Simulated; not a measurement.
The calculation used DFT PBE, scalar-relativistic, plane waves, PAW. Settings: cutoff 420 eV, Γ-centred meshes spaced at most about 0.3 Å⁻¹, and about 0.25 Å⁻¹ or finer for metals (2π included), Gaussian smearing. No spin polarisation.

Temperature and zero-point effects are left out.

Compare these two cells of Ge3Te2O, each relaxed at this level.

A.

```yaml
crystal:
  lattice:
    - [-2.05717, 2.11333, 8.48799]
    - [2.05717, -2.11333, 8.48799]
    - [2.05717, 2.11333, -8.48799]
  atoms:
    - { symbol: Ge, position: [0.62844, 0.62844, 0.00000] }
    - { symbol: Ge, position: [0.77008, 0.27008, 0.50000] }
    - { symbol: Ge, position: [0.47222, 0.47222, 0.00000] }
    - { symbol: Te, position: [0.24745, 0.74745, 0.50000] }
    - { symbol: Te, position: [0.97334, 0.97334, 0.00000] }
    - { symbol: O, position: [0.65847, 0.15847, 0.50000] }
```

B.

```yaml
crystal:
  lattice:
    - [4.14212, 0.00000, 0.00000]
    - [0.00000, 4.14212, 0.00000]
    - [0.00000, 0.00000, 18.58805]
  atoms:
    - { symbol: Ge, position: [0.00000, 0.50000, 0.60020] }
    - { symbol: Ge, position: [0.00000, 0.50000, 0.26991] }
    - { symbol: Ge, position: [0.00000, 0.50000, 0.95699] }
    - { symbol: Ge, position: [0.50000, 0.00000, 0.04301] }
    - { symbol: Ge, position: [0.50000, 0.00000, 0.39980] }
    - { symbol: Ge, position: [0.50000, 0.00000, 0.73009] }
    - { symbol: Te, position: [0.00000, 0.50000, 0.41835] }
    - { symbol: Te, position: [0.00000, 0.50000, 0.75092] }
    - { symbol: Te, position: [0.50000, 0.00000, 0.58165] }
    - { symbol: Te, position: [0.50000, 0.00000, 0.24908] }
    - { symbol: O, position: [0.50000, 0.50000, 0.00000] }
    - { symbol: O, position: [0.00000, 0.00000, 0.00000] }
```

**Question.** Which would you expect to be lower, and how large is the difference?

**Answer.** B is lower, by 82 meV/atom. A has space group Imm2 (No. 44), 24.6 Å³/atom and no gap on its mesh; B has space group P4/nmm (No. 129), 26.6 Å³/atom and a gap of 0.49 eV. Counting Ge or Te atoms around O (for each partner element, those within 1.25 times its shortest distance or 1.15 times the sum of covalent radii, where it is the nearest in units of that sum or under 1.3; the shortest distance is added where it exceeds 1.18 times the sum of covalent radii), A has O 3 and B has O 4 from 2.2 Å. Both come from invented guesses.

No dispersion correction is applied, so the spacing and binding between layers, chains or molecules are poorly described (Imm2, P4/nmm), and this can change margins and order among such cells. These runs have no spin–orbit coupling, which can matter for Te. Kohn–Sham gaps at this level usually fall short of measured ones. The missing spin–orbit coupling can work the other way here. The zero gap of Imm2 may come from the functional, which often closes small gaps. Cells relaxed within their symmetry can be saddle points.
